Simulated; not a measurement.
Theory: DFT PBE, scalar-relativistic, plane waves, PAW. Settings: cutoff 420 eV, Γ-centred meshes spaced at most about 0.3 Å⁻¹, and about 0.25 Å⁻¹ or finer for metals (2π included), Gaussian smearing. Spin is collinear.

These are static total energies at zero pressure.

Two relaxed structures of Mn3AlN4:

A. (parallel moments up to 2.6 μB)

Space group I4/mmm (No. 139). a = 4.114 Å, b = 4.114 Å, c = 8.208 Å, α = 90.00°, β = 90.00°, γ = 90.00°
```
atom  site  symmetry       x       y       z
  Al    2a     4/mmm  0.0000  0.0000  0.0000
  Mn    4d      -4m2  0.0000  0.5000  0.2500
  Mn    2b     4/mmm  0.5000  0.5000  0.0000
   N    4c      mmm.  0.5000  0.0000  0.0000
   N    4e       4mm  0.5000  0.5000  0.2568
```

B. (parallel moments up to 2.7 μB)

Space group Pm-3m (No. 221). a = 4.126 Å, b = 4.126 Å, c = 4.126 Å, α = 90.00°, β = 90.00°, γ = 90.00°
```json
{"atom": "Al", "site": "1a", "symmetry": "m-3m", "x": "0.0000", "y": "0.0000", "z": "0.0000"}
{"atom": "Mn", "site": "3c", "symmetry": "4/mm.m", "x": "0.0000", "y": "0.5000", "z": "0.5000"}
{"atom": "N", "site": "3d", "symmetry": "4/mm.m", "x": "0.5000", "y": "0.0000", "z": "0.0000"}
{"atom": "N", "site": "1b", "symmetry": "m-3m", "x": "0.5000", "y": "0.5000", "z": "0.5000"}
```

Question: Which arrangement of the elements on these sites is preferred, and by what margin?

Answer: They are level within the accuracy (2 meV/atom apart, with A the lower in these runs). The two share one framework of sites and differ in which element sits where. A has Al and Mn ordered on rock salt sites, space group I4/mmm (No. 139), 8.7 Å³/atom and no gap on its mesh; B has Al and Mn ordered on rock salt sites, space group Pm-3m (No. 221), 8.8 Å³/atom and no gap. Counting N atoms around Al and Mn (those within 1.25 times the shortest such distance or 1.15 times the sum of covalent radii, 1.27 where that leaves under three), A and B both have Mn 6, Al 6. Both come from invented guesses. The lowest form computed isn't among them: it has Al and Mn ordered on zinc blende sites, space group I-42m (No. 121), 10.5 Å³/atom and lies 32 meV/atom below the best shown.

For metals, differences of a few meV/atom aren't resolved. The magnetic state reached may not be the lowest. Cells relaxed within their symmetry can be saddle points.
